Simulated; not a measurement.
# Structure optimisation: tin, fcc

Computed with an electronic-structure code, DFT, r2SCAN, plane waves (500 eV) with PAW, scalar-relativistic. (PAW data from PBE, frozen cores regenerated.)

k-point mesh 11×11×11, Fermi-Dirac smearing 0.1 eV, no spin polarisation. Cell and atoms relax.

Starting structure:

```yaml
crystal:
  lattice:
    - [0.0, 2.4111428816, 2.4111428816]
    - [2.4111428816, 0.0, 2.4111428816]
    - [2.4111428816, 2.4111428816, 0.0]
  atoms:
    - { symbol: Sn, position: [0.0, 0.0, 0.0] }
hamiltonian:
  xc: r2scan
  pseudopotentials:
    kind: paw
    paw:
      Sn: "pseudopotentials/Sn.paw"
basis:
  ecutwfc: 500
  fft_grid_basis: typed
kpoints:
  mp_grid: { grid: [11, 11, 11], shift: [0, 0, 0] }
magnetization:
  spin_polarized: false
scf:
  occupations: { method: fermi_dirac, width: 0.1 }
relax:
  max_steps: 60
  f_tol: 0.01
  cell: {}
```

Question: The pressure at the start is -1.2 GPa. By how much does the volume change?

Answer: From 28.03 to 27.33 Å³ per atom, -2.5 %. The final cell has a = 4.781 Å.

Question: How much energy does the relaxation gain?

Answer: 2.8 meV per atom.

Cost: the r2SCAN relaxation behind this took 16 s on one thread of Intel Xeon Platinum 8259CL (Skylake/Cascade Lake). Launch command: `dft run input.yaml --threads 1 --pin off --max-ram 3584MiB --backend cpu --events-out ev --progress --plain --runs-dir out`. The host was shared, so the time is rough. The program was a development build.
